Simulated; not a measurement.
# ZrN, before and after

The guess for ZrN was made by a generator: 6-connected net, two elements alternating (P-6m2, No. 187). The dimensions are guesses.

start:

Space group P-6m2 (No. 187). a = 3.297 Å, b = 3.297 Å, c = 3.182 Å, α = 90.00°, β = 90.00°, γ = 120.00°
```csv
atom,site,symmetry,x,y,z
Zr,1e,-6m2,0.6667,0.3333,0.0000
N,1d,-6m2,0.3333,0.6667,0.5000
```

Method: DFT PBE, scalar-relativistic, plane waves, PAW. Cutoff 420 eV, Gaussian smearing, Γ-centred meshes. Cell and atoms relax first on a coarse mesh and then on a finer one. In between, the cell is made exact in the group found at 0.06 Å. In metals the finer mesh still leaves noise of several meV/atom or more. The steps can't lower the symmetry of their start. No spin polarisation.

end:

Space group P-6m2 (No. 187). a = 3.137 Å, b = 3.137 Å, c = 2.919 Å, α = 90.00°, β = 90.00°, γ = 120.00°
| atom | site | symmetry | x | y | z |
| --- | --- | --- | --- | --- | --- |
| Zr | 1e | -6m2 | 0.6667 | 0.3333 | 0.0000 |
| N | 1d | -6m2 | 0.3333 | 0.6667 | 0.5000 |

The symmetry stays P-6m2 (No. 187). The end has the tungsten carbide type. The volume per atom shrinks by 17.0 %, from 15.0 to 12.4 Å³. The shortest distance goes from 2.48 Å (Zr–N) to 2.33 Å (Zr–N). The energy falls by about 0.29 eV/atom (the start's value is from the coarse mesh).

```yaml
Volume_per_atom: 12.43 Å³
Density: 7.03 g/cm³
Energy_over_the_elements: −1.34 eV/atom
Gap_on_the_21×21×20_mesh_of_the_2-atom_cell: 0 eV (a metal)
```

Energies over the elements count from the elements' standard structures at the same level (N₂ as a molecule), with no fitted energy shifts. Whether it is stable depends on the other phases of the system, which aren't compared here.

The last run used Gaussian smearing of 0.10 eV. The cell is a metal run without spin; a magnetic state may lie lower. Symmetry constrained the relaxation, so the result can be a saddle point. In all, the 3 runs took 2 min on 1 thread of Arm Neoverse V1 (shared host).
